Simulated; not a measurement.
## Relaxing carbon (hcp)

These are results of an electronic-structure code, DFT, LDA (PW92), plane waves (420 eV) with PAW, scalar-relativistic, not measurements. (PAW data from PBE, frozen cores regenerated.)

k-point mesh 17×17×9, Fermi-Dirac smearing 0.1 eV, no spin polarisation. Cell and atoms relax.

Starting structure:

```xyz
2
Lattice="2.1072 0.0000 0.0000 -1.0536 1.8249 0.0000 0.0000 0.0000 3.4410" Properties=species:S:1:pos:R:3 pbc="T T T"
C     0.0000    1.2166    0.8603
C     1.0536    0.6083    2.5808
```

Q: What cell does the relaxation end in?

A: P6_3/mmc with a = 1.695 Å, c = 6.052 Å (c/a = 3.570); 7.53 Å³ per atom against 6.62 at the start (13.9 %).

The cell has left the hcp structure type; it ends in P6_3/mmc.

Q: How much energy does the relaxation gain?

A: 563.9 meV per atom.

Time and hardware: the run behind this (2 atoms in its input) took 12 s on 2 threads (processor not recorded). The program was a development build.
